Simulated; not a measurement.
Below is a relaxed structure of Be₂S₃. The cell was found from a structure generator's guess, not taken from experiment.

The calculation used DFT PBE, scalar-relativistic, plane waves, PAW. Cutoff 420 eV, Γ-centred mesh, Gaussian smearing, no spin polarisation.

```
Be S
1.0
     6.21302   -2.76264    0.00000
     6.21302    2.76264    0.00000
    -2.97858    0.00000    6.18464
Be S
4 6
Direct
  0.46858 0.56575 0.54227
  0.56575 0.46858 0.04227
  0.73648 0.81914 0.98952
  0.81914 0.73648 0.48952
  0.73986 0.64339 0.67819
  0.64339 0.73986 0.17819
  0.42028 0.40933 0.71550
  0.40933 0.42028 0.21550
  0.10154 0.80812 0.65131
  0.80812 0.10154 0.15131
```

Formation energies are uncorrected and refer to the elements' standard structures at the same level.

(1) Find its symmetry and describe it.

(2) What is its formation energy per atom?

(3) Is it a metal?

Results:

(1) Cc (No. 9). Conventional cell: a = 12.426 Å, b = 5.525 Å, c = 6.865 Å, β = 115.7°. Be on its first site has 4 S at 2.03–2.12 Å; Be on its second site has 3 S at 1.99–2.07 Å; S on its first site is surrounded by 3 Be at 1.99–2.03 Å; around S on its second site lie 2 Be at 2.06–2.11 Å and 1 S at 2.14 Å; 1 more site not described.

(2) −0.606 eV/atom.

(3) No, the gap on the 6×6×6 mesh is 2.11 eV.

The last run used a 6×6×6 mesh for its 10-atom cell and Gaussian smearing of 0.02 eV. Kohn–Sham gaps at this level usually fall short of measured ones. The reference form of S is held partly by dispersion forces, which this level lacks. Symmetry constrained the relaxation, so the result can be a saddle point. Another cell of the same search, in C2, lies 43 meV/atom lower, so this cell isn't the stable form at this level.

Run times: 4 of the runs behind this (inputs of 5 to 10 atoms; 1 unconverged or failed) lasted 34 s to 3.4 min of wall time each, on one thread of Intel Xeon Platinum 8488C (Sapphire Rapids). Launch command: `dft run input.yaml --threads 1 --pin off --max-ram 2560MiB --backend cpu --events-out ev --progress --plain --runs-dir out`. The hosts were shared, so the times are rough. The program was a development build.
